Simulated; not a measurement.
All numbers below come from an electronic-structure code, DFT PBE, scalar-relativistic, plane waves, PAW. All cells share a 420 eV cutoff and Γ-centred k meshes spaced at most about 0.3 Å⁻¹ (about 0.25 or finer for metals, 2π included). No spin polarisation.

These are static total energies at zero pressure.

**Question.** Order these relaxed structures of Mg3Cd2Te3 by energy, lowest first, with the energy over the lowest of them.
A.

```
Mg Cd Te
1.0
     6.03200    0.00000    0.00000
     0.00000    6.03200    0.00000
     0.00000    0.00000    6.03200
Mg Cd Te
3 2 3
Direct
  0.50000 0.00000 0.00000
  0.00000 0.50000 0.00000
  0.00000 0.00000 0.50000
  0.00000 0.00000 0.00000
  0.50000 0.50000 0.50000
  0.00000 0.50000 0.50000
  0.50000 0.00000 0.50000
  0.50000 0.50000 0.00000
```

B.

```
Mg Cd Te
1.0
     4.17862    0.00000    0.00000
     0.00000    4.17862    0.00000
     0.00000    0.00000   12.77940
Mg Cd Te
3 2 3
Cartesian
  2.0893 2.0893 9.8848
  0.0000 0.0000 0.0000
  2.0893 2.0893 2.8946
  0.0000 2.0893 6.3897
  2.0893 0.0000 6.3897
  0.0000 0.0000 9.7017
  2.0893 2.0893 0.0000
  0.0000 0.0000 3.0777
```

C.

```
Mg Cd Te
1.0
    10.15186    0.00000    0.00000
    -5.07593    8.79177    0.00000
     0.00000    0.00000    5.69849
Mg Cd Te
6 4 6
Direct
  0.74518 0.74518 0.25000
  0.00000 0.25482 0.25000
  0.25482 0.00000 0.25000
  0.74518 0.00000 0.75000
  0.25482 0.25482 0.75000
  0.00000 0.74518 0.75000
  0.66667 0.33333 0.50000
  0.66667 0.33333 0.00000
  0.33333 0.66667 0.00000
  0.33333 0.66667 0.50000
  0.00000 0.69685 0.25000
  0.69685 0.00000 0.25000
  0.30315 0.30315 0.25000
  0.00000 0.30315 0.75000
  0.30315 0.00000 0.75000
  0.69685 0.69685 0.75000
```

**Answer.** B (0 meV/atom), C (101 meV/atom), A (157 meV/atom). Forms: B P4/mmm; C P6_3/mcm; A Pm-3m. Counting Te atoms around Cd and Mg (those within 1.25 times the shortest such distance or 1.15 times the sum of covalent radii, 1.27 where that leaves under three; the shortest distance is added where it exceeds 1.18 times the sum of covalent radii; a slash parts the counts of unlike sites): B has Mg 5/6, Cd 4 from 3.9 Å; C has Mg 4, Cd 6 from 3.8 Å; A has Mg 4, Cd 6/12 from 4.3 Å. All come from invented guesses.

Spin–orbit coupling, which can matter for Te, is left out. Cells relaxed within their symmetry can be saddle points. Some candidate types were left out of the draw beforehand, so a known form may be missing.
